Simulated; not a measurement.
**Sb started on a Si site next to H started in the widest void in α-quartz SiO2, 73 atoms, charge 0**

All numbers come from an electronic-structure code (PAW, plane waves, no spin–orbit coupling) at the single k point (¼, ¼, ¼) without its symmetry partners. The atoms were relaxed with PBEsol in a fixed cell; other functionals are single points on those atoms unless said otherwise. The valence top and gap of the host come from its small cell on a dense mesh, with the band extrema sought between the mesh points, lined up by the mean potential, PBEsol gap 5.72 eV, HSE06 gap 7.67 eV.

Cell: a = 9.902 Å, b = 9.902 Å, c = 10.886 Å, α = 90.00°, β = 90.00°, γ = 120.00°.

Nearest atoms after relaxation, from the placed atom (for vacancies from the middle of the vacant sites): H at 1.69 Å, O at 1.92 Å, O at 1.93 Å, O at 1.94 Å, O at 1.95 Å, Si at 3.11 Å, Si at 3.18 Å, Si at 3.28 Å.

Chemical potentials μ are those of reference phases of the elements at zero temperature by the same functional (the usual solids, diamond for C, grey Sn, and the molecules H2, N2, O2, F2, Cl2, Br2 and S8).

```
functional  E(defect) − E(host) − Σ nμ + q·E_VBM (eV)  monopole (eV)  alignment (eV)  formation energy at E_F = VBM (eV)  moment (μB)             wall time, shared host
    PBEsol                                       6.64           0.00            0.00                                6.64  0 (no spin)  120 s on NVIDIA H100 (relaxation)
```

Q: Estimate the formation energy and moment that HSE06 gives on these atoms.

A: 7.16 eV at E_F = VBM, moment 0 (no spin).

HSE06 one-electron levels near the gap (the ten most localised at most), from the host's valence top:

| level (eV) | spin | filling | atoms sharing it | element of the atom with most weight |
| --- | --- | --- | --- | --- |
| -0.30 | both | 2.00 | 34.0 | spread |
| -0.27 | both | 2.00 | 35.7 | spread |
| -0.26 | both | 2.00 | 33.6 | spread |
| -0.21 | both | 2.00 | 26.8 | spread |
| -0.14 | both | 2.00 | 32.1 | spread |
| -0.13 | both | 2.00 | 29.4 | spread |
| 0.00 | both | 2.00 | 30.8 | spread |
| 0.03 | both | 2.00 | 30.2 | spread |
| 0.69 | both | 2.00 | 6.5 | H |
| 6.98 | both | 0.00 | 6.5 | Sb |

All elements are taken at their own reference at once; growth conditions shift these energies, within the limits that competing phases set.

One k point and a cell of this size can leave errors of several tenths of an eV in such numbers.
